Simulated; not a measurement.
Theory: DFT PBE, scalar-relativistic, plane waves, PAW. All cells share a 420 eV cutoff and Γ-centred k meshes spaced at most about 0.3 Å⁻¹ (2π included). No spin polarisation.

Temperature and zero-point effects are left out.

Question: Which of these relaxed structures of SnBi₂O₅ is the lowest in energy?
A.

```
CELL_PARAMETERS angstrom
1.91243 1.10414 8.91851
-1.91243 1.10414 8.91851
0.00000 -2.20828 8.91851
ATOMIC_POSITIONS crystal
Sn 0.00000 0.00000 0.00000
Bi 0.77710 0.77710 0.77710
Bi 0.22290 0.22290 0.22290
O 0.30871 0.30871 0.30871
O 0.91901 0.91901 0.91901
O 0.08099 0.08099 0.08099
O 0.69129 0.69129 0.69129
O 0.50000 0.50000 0.50000
```

B.

```
CELL_PARAMETERS angstrom
-1.89350 1.89350 8.55311
1.89350 -1.89350 8.55311
1.89350 1.89350 -8.55311
ATOMIC_POSITIONS crystal
Sn 0.00000 0.00000 0.00000
Bi 0.34343 0.34343 0.00000
Bi 0.65657 0.65657 0.00000
O 0.25000 0.75000 0.50000
O 0.91078 0.41078 0.50000
O 0.43792 0.93792 0.50000
O 0.58922 0.08922 0.50000
O 0.06208 0.56208 0.50000
```

C.

```
CELL_PARAMETERS angstrom
8.31974 -2.86453 0.00000
8.31974 2.86453 0.00000
0.00000 0.00000 5.61477
ATOMIC_POSITIONS crystal
Sn 0.79865 0.20135 0.74420
Sn 0.20135 0.79865 0.24420
Bi 0.53307 0.11982 0.28705
Bi 0.11982 0.53307 0.78705
Bi 0.46692 0.88018 0.78705
Bi 0.88018 0.46692 0.28705
O 0.88301 0.11699 0.09076
O 0.54655 0.25026 0.66041
O 0.74974 0.45345 0.66041
O 0.11699 0.88301 0.59076
O 0.25026 0.54655 0.16041
O 0.45345 0.74974 0.16041
O 0.72748 0.77082 0.50007
O 0.77082 0.72748 0.00007
O 0.22918 0.27252 0.50007
O 0.27252 0.22918 0.00007
```

Answer: C. The next of these, A, lies 89 meV/atom higher. Forms: C Cmc2_1; A R-3m; B I-4m2. Counting O atoms around Bi and Sn (those within 1.25 times the shortest such distance or 1.15 times the sum of covalent radii, 1.27 where that leaves under three; a plus sign parts nearer from farther groups): C has Sn 4, Bi 5; A has Sn 8, Bi 4+3; B has Sn 4+4, Bi 2+4. All come from invented guesses. The lowest form computed isn't among them: it has space group Cmcm (No. 63), 17.4 Å³/atom and lies 9 meV/atom below the best shown.

These runs have no spin–orbit coupling, which can matter for Bi. Cells relaxed within their symmetry can be saddle points. Some candidate types were left out of the draw beforehand, so a known form may be missing.
